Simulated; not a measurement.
Trial structure of CaRhC₆N₆, not yet relaxed:

```
Ca Rh C N
1.0
     0.00000    5.29700    5.29700
     5.29700    0.00000    5.29700
     5.29700    5.29700    0.00000
Ca Rh C N
1 1 6 6
Direct
  0.50000 0.50000 0.50000
  0.00000 0.00000 0.00000
  0.81905 0.18095 0.18095
  0.18095 0.81905 0.18095
  0.18095 0.18095 0.81905
  0.18095 0.81905 0.81905
  0.81905 0.18095 0.81905
  0.81905 0.81905 0.18095
  0.70861 0.29139 0.29139
  0.29139 0.70861 0.29139
  0.29139 0.29139 0.70861
  0.29139 0.70861 0.70861
  0.70861 0.29139 0.70861
  0.70861 0.70861 0.29139
```

All numbers below come from an electronic-structure code, DFT PBE, scalar-relativistic, plane waves, PAW. Plane waves to 420 eV, a k mesh through Γ of 4×4×4 on the computed 14-atom cell and Gaussian smearing (0.10 eV); collinear spin from starting moments 0.0 1.0 0.0 0.0 0.0 0.0 0.0 0.0 0.0 0.0 0.0 0.0 0.0 0.0 μB.

Energies over the elements count from the elements' standard structures at the same level (N₂ as a molecule), with no fitted energy shifts.

Question: How far from equilibrium is it?

Answer: The pressure is 9.0 GPa (it wants to expand), the largest force is 2.03 eV/Å, and the energy is +0.28 eV/atom against the elements. The shortest distance is 1.17 Å.

Question: How much does it gain on relaxing, and where does it end?

Answer: Relaxing gains about 0.12 eV/atom (the start's value is from the coarse mesh, so the gain is rough) in 11 ionic steps and ends at +0.16 eV/atom on the finer mesh. The symmetry stays Fm-3m (No. 225). The volume per atom grows by 20.2 %, from 21.2 to 25.5 Å³. The shortest distance stays 1.17 Å (C–N). Conventional cell: a = 11.263 Å. Around Ca lie 6 N at 2.45 Å; Rh is surrounded by 6 C at 2.01 Å; around C lie 1 N at 1.17 Å and 1 Rh at 2.01 Å; N has 1 C at 1.17 Å and 1 Ca at 2.45 Å.

The last run used collinear spin, a 6×6×6 mesh for its 14-atom cell and Gaussian smearing of 0.10 eV. The reference form of C is held partly by dispersion forces, which this level lacks. Another magnetic order may lie lower. The relaxation can't lower the symmetry of the start. Symmetry constrained the relaxation, so the result can be a saddle point.

Wall time of the runs with 14 atoms in the input, where recorded: PBE single point, 18 s; PBE cell relaxation (2 runs), 84 s to 1.7 min each. They ran on one thread of Intel Xeon 6975P-C (Granite Rapids). Launch command: `dft run input.yaml --threads 1 --pin off --max-ram 2560MiB --backend cpu --events-out ev --progress --plain --runs-dir out`. The times give a sense of scale, and aren't a controlled comparison. The hosts were shared, so the times are rough. The program was a development build.
